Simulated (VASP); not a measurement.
# CdTe: gap renormalisation by electron-phonon coupling

CdTe, F-43m (no. 216), 2 atoms in the cell. PBEsol, electron-phonon self-energy by perturbation theory (Fan-Migdal and Debye-Waller); PAW potentials Te, Cd (PBE set).

Dense mesh (KPOINTS_ELPH): 11 × 11 × 11; Supercell: 2 × 2 × 2.

## Input

INCAR.step1:
```
ALGO = Normal ; EDIFF = 1E-8
EDIFFG = -0.001 ; EFERMI = MIDGAP
ENCUT = 360 ; GGA = PS
IBRION = 2 ; ISIF = 3
ISMEAR = 0 ; LASPH = T
LCHARG = F ; LREAL = F
LWAVE = F ; NELM = 100
NSW = 60 ; PREC = Accurate
SIGMA = 0.01
```

INCAR.step2, as INCAR.step1 but for:
```
- EDIFFG = -0.001
- IBRION = 2
- ISIF = 3
- NSW = 60
+ LEPSILON = T
```

INCAR.step3:
```
ALGO = Normal ; EDIFF = 1E-7
EFERMI = MIDGAP ; ELPH_POT_GENERATE = T
ELPH_POT_LATTICE = 0.0000000000 3.2408367845 3.2408367845 3.2408367845 0.0000000000 3.2408367845 3.2408367845 3.2408367845 0.0000000000 ; ENCUT = 360
GGA = PS ; IBRION = 6
ISMEAR = 0 ; KPAR = 2
LASPH = T ; LCHARG = F
LREAL = F ; LWAVE = F
NELM = 100 ; NFREE = 2
NSW = 1 ; PHON_BORN_CHARGES = -2.23946 0.00000 0.00000 0.00000 -2.23946 0.00000 0.00000 0.00000 -2.23946 2.23946 0.00000 0.00000 0.00000 2.23946 0.00000 0.00000 0.00000 2.23946
PHON_DIELECTRIC = 10.93085 0.00000 0.00000 0.00000 10.93085 0.00000 0.00000 0.00000 10.93085 ; POTIM = 0.015
PREC = Accurate ; SIGMA = 0.01
```

INCAR.step4:
```
ALGO = Normal ; EDIFF = 1E-8
EFERMI = MIDGAP ; ELPH_MODE = RENORM
ELPH_NBANDS = -2 ; ELPH_SELFEN_DELTA = 0.01
ELPH_SELFEN_TEMPS = 0 100 200 300 400 500 600 ; ENCUT = 360
ENCUTLR = 80 ; GGA = PS
ISMEAR = 0 ; KPAR = 8
KPOINTS_OPT_MODE = 2 ; LASPH = T
LCHARG = F ; LREAL = F
LWAVE = F ; NELM = 100
PREC = Accurate ; SIGMA = 0.01
```

KPOINTS.step1:
```
k-points
0
Gamma
  8 8 8
```

KPOINTS.step2:
```
k-points
0
Gamma
  9 9 9
```

KPOINTS.step3:
```
Automatic mesh
0
Gamma
  2 2 2
  0 0 0
```

KPOINTS.step4:
```
Automatic mesh
0
Gamma
  7 7 7
  0 0 0
```

KPOINTS_ELPH:
```
Automatic mesh
0
Gamma
  11 11 11
  0 0 0
```

POSCAR.step1:
```
CdTe
1.0
    0.0000000000      3.2050000000      3.2050000000
    3.2050000000      0.0000000000      3.2050000000
    3.2050000000      3.2050000000      0.0000000000
Te Cd
1 1
Direct
    0.7500000000      0.7500000000      0.7500000000
    0.0000000000      0.0000000000      0.0000000000
```

POSCAR.step2:
```
Te Cd
 1.0000000000000000
    -0.0000000000000000    3.2408367845000638    3.2408367845000638
     3.2408367845000638   -0.0000000000000000    3.2408367845000638
     3.2408367845000638    3.2408367845000638    0.0000000000000000
 Te  Cd
   1   1
Direct
  0.7499999999999999  0.7499999999999999  0.7499999999999999
  0.0000000000000000  0.0000000000000000 -0.0000000000000000
```

POSCAR.step3:
```
Te Cd
 1.0000000000000000
     0.0000000000000000    6.4816735690001277    6.4816735690001277
     6.4816735690001277    0.0000000000000000    6.4816735690001277
     6.4816735690001277    6.4816735690001277    0.0000000000000000
 Te  Cd
   8   8
Direct
  0.3749999999999999  0.3749999999999999  0.3749999999999999
  0.3749999999999999  0.3749999999999999  0.8750000000000001
  0.3749999999999999  0.8750000000000001  0.3749999999999999
  0.3750000000000004  0.8750000000000002  0.8749999999999997
  0.8750000000000001  0.3749999999999999  0.3749999999999999
  0.8750000000000002  0.3750000000000004  0.8749999999999997
  0.8750000000000000  0.8750000000000000  0.3750000000000001
  0.8750000000000000  0.8750000000000000  0.8750000000000000
  0.0000000000000000  0.0000000000000000 -0.0000000000000000
  0.0000000000000000  0.0000000000000000  0.4999999999999999
  0.0000000000000000  0.4999999999999999 -0.0000000000000000
  0.0000000000000000  0.5000000000000001  0.5000000000000000
  0.4999999999999999  0.0000000000000000 -0.0000000000000000
  0.5000000000000001  0.0000000000000000  0.5000000000000000
  0.4999999999999999  0.4999999999999999 -0.0000000000000000
  0.4999999999999999  0.4999999999999999  0.4999999999999999
```

Commands (each step's output is kept before the next begins):
```
cat potpaw_PBE.64/Te/POTCAR potpaw_PBE.64/Cd/POTCAR > POTCAR
cp INCAR.step1 INCAR
cp KPOINTS.step1 KPOINTS
cp POSCAR.step1 POSCAR
mpirun -np 8 vasp_std > vasp.out
cp CONTCAR POSCAR
cp INCAR.step2 INCAR
cp KPOINTS.step2 KPOINTS
cp POSCAR.step2 POSCAR
mpirun -np 8 vasp_std > vasp.out
cp INCAR.step3 INCAR
cp KPOINTS.step3 KPOINTS
cp POSCAR.step3 POSCAR
mpirun -np 8 vasp_std > vasp.out
cp CONTCAR_ELPH POSCAR
cp INCAR.step4 INCAR
cp KPOINTS.step4 KPOINTS
mpirun -np 8 vasp_std > vasp.out
```

## Result

- Zero-point change of the fundamental gap (meV): -7.9
- Zero-point change of the direct gap (meV): -7.9
- Change of the fundamental gap at 300 K (meV): -34.8
- Gap without the coupling (eV): 0.657

Change of the gap by electron-phonon coupling:

| T (K) | fundamental (meV) | direct (meV) |
|---|---|---|
| 0 | -7.9 | -7.9 |
| 100 | -13.5 | -13.5 |
| 200 | -23.7 | -23.7 |
| 300 | -34.8 | -34.8 |
| 400 | -46.0 | -46.0 |
| 500 | -57.3 | -57.3 |
| 600 | -68.7 | -68.7 |

Limits: Runs without spin-orbit coupling miss its shifts and splittings of the bands, which are large with heavy elements; in a polar crystal the result changes slowly with the q mesh; the supercell of the potential isn't shown to be converged; the gap is that between points of the mesh, which can miss the true band edges; the force constants come from a small supercell.

VASP 6.6.1 took 641 s on 8 cores (Intel Xeon Platinum 8488C (Sapphire Rapids)), a shared host.
